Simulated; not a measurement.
Input and output of a relaxation of cell and atoms on AlN built on the h-MgO prototype (a plane-wave code, r2SCAN+rVV10). It starts from the PBEsol minimum.

Input (YAML):
```yaml
crystal:
  lattice:
    - [3.3016263628, 0.0, 0.0]
    - [-1.6508131814, 2.859292304, 0.0]
    - [0.0, 0.0, 4.1406576052]
  atoms:
    - { symbol: Al, position: [0.3333333333, 0.6666666667, 0.25] }
    - { symbol: Al, position: [0.6666666667, 0.3333333333, 0.75] }
    - { symbol: "N", position: [0.6666666667, 0.3333333333, 0.25] }
    - { symbol: "N", position: [0.3333333333, 0.6666666667, 0.75] }
kpoints:
  mp_grid: { grid: [12, 12, 6] }
hamiltonian:
  xc: r2scan
  dispersion: rvv10
scf:
  occupations: { method: fermi_dirac, width: 0.03 }
relax:
  f_tol: 0.01
  cell: {}
  max_steps: 120
```

Command: `dft run input.yaml --threads 2 --pin off --max-ram 29491MiB --backend cpu --events-out ev --progress --plain --runs-dir out`.

Task: It took 14 s on 2 threads of AMD EPYC 7R13 Processor (Zen 3), on a shared host, load about 1.5 per core. What peak of host memory did it reach?

Result: About 0.51 GiB.

The log, with set-up remarks and timings taken out:
```
Pseudopotential: Al, paw, valence charge 3, recommended cutoff 500 eV (meta_gga)
Pseudopotential: N, paw, valence charge 5, recommended cutoff 500 eV (meta_gga)
Functional definition: r2SCAN+rVV10
Crystal: 4 atoms, lattice volume = 39.089 Å³
Basis set: ecut = 500 eV, 987 PW (Γ)
Bands: 12, of which v1, the nominal top of the filled ones, is band 8 counted from 1 (7 counted from 0)
Symmetry: 24 space group operations
Space group: P63/mmc (ITA 194)
k-points: 76 of 864
rVV10 density: all electrons in the spheres
preconditioner: auto → none  [insulator: Δε(μ)=3.848 eV  σ=0.030 eV  ℏωp=23.8 eV]
SCF 1 converged in 7 iterations: F = -1855.280134 eV  dr2 = 4.30e-8
relax step 1: F+E_penalty+E_count = -1855.28013403 eV  P = -2.283 GPa  Ω = 39.089 Å³
SCF 2 converged in 4 iterations: F = -1855.282295 eV  dr2 = 1.44e-7
relax step 2: F+E_penalty+E_count = -1855.28229497 eV  P = -1.168 GPa  Ω = 38.895 Å³
SCF 3 converged in 4 iterations: F = -1855.283087 eV  dr2 = 1.63e-7
relax step 3: F+E_penalty+E_count = -1855.28308740 eV  P = +0.019 GPa  Ω = 38.694 Å³
SCF 4 converged in 3 iterations: F = -1855.283089 eV  dr2 = 9.89e-9
relax step 4: F+E_penalty+E_count = -1855.28308927 eV  P = +0.004 GPa  Ω = 38.698 Å³
SCF 5 converged in 4 iterations: F = -1855.282996 eV  dr2 = 1.30e-11
relax step 5: F+E_penalty+E_count = -1855.28299597 eV  P = +0.006 GPa  Ω = 38.698 Å³  (SCF on a basis re-selected at this cell)
SCF converged after 4 iterations
Free energy (F): -1855.282996 eV
Fermi energy:    11.125995 eV
--- Stress (GPa, compression-positive) ---
       -0.014070       0.000000       0.000000
        0.000000      -0.014070       0.000000
        0.000000       0.000000       0.045846
  P = ⅓ Tr σ = 0.0059 GPa (0.059 kbar)
--- Relaxed structure (4 steps of the walk, 4 accepted, 1 SCFs on fresh bases) ---
  F+E_penalty+E_count = -1855.28299597 eV
  cell:  # Å, volume = 38.6976 Å³
    - [3.289400, 0.000000, 0.000000]
    - [-1.644700, 2.848704, 0.000000]
    - [0.000000, 0.000000, 4.129714]
  atoms:
    - { symbol: Al, position: [0.333333, 0.666667, 0.250000] }
    - { symbol: Al, position: [0.666667, 0.333333, 0.750000] }
    - { symbol: N, position: [0.666667, 0.333333, 0.250000] }
    - { symbol: N, position: [0.333333, 0.666667, 0.750000] }
```

The walk took 4 steps and changed the volume by -1.0 %. The last SCF, on a fresh basis, lies 0.7 meV an atom below the first. At the end: space group P6_3/mmc (No. 194), hexagonal; conventional cell a = 3.289 Å, c = 4.130 Å, 9.67 Å³ an atom. Around Al lie 5 N at 1.90–2.06 Å; around N lie 5 Al at 1.90–2.06 Å.

Values at 0 K without nuclear motion; spin polarisation is off, and the phase may be a hypothetical one.
